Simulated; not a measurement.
Structures of CdAs2: which is lowest?

Plane-wave DFT with scalar-relativistic PAW potentials, cutoff 420 eV, Γ-centred meshes chosen by cell and gap, Gaussian smearing with energies taken to zero width. Every cell was relaxed (cell and atoms) in a run of its own, within the symmetry of its start. Functional: PBE.

Relaxed structures (starts from databases or built by putting these elements on another compound's sites):
A. P6_3/mmc, 6 atoms in the computed cell, a = 4.228 Å, c = 11.082 Å; sites (symmetry × multiplicity) Cd -6m2 × 2, As 3m. × 4; start: built
B. P3_221, 9 atoms in the computed cell, a = 6.286 Å, c = 7.309 Å; sites (symmetry × multiplicity) Cd .2. × 3, As 1 × 6; start: built

Task: Rank them by energy. Could pressure change the order?

Result:
```csv
structure,group,E − E(lowest) (meV/atom),V (Å³/atom),gap on mesh (eV)
B,P3_221,0.0,27.79,0.17
A,P6_3/mmc,136,28.59,0.00
```

B is lowest, 136 meV/atom under A. The lowest is also the densest of these, so pressure wouldn't bring one of the others in at first order. Other structures may lie lower than all of these, and vibrations aren't counted.

Time and hardware: of two timed runs behind this (PBE cell relaxation; inputs of 6 to 9 atoms), the shorter took 3.8 min of wall time and the longer 9.7 min, on one thread of Intel Xeon at 2.5 GHz (Skylake/Cascade Lake). The hosts were shared, and the program was a development build.
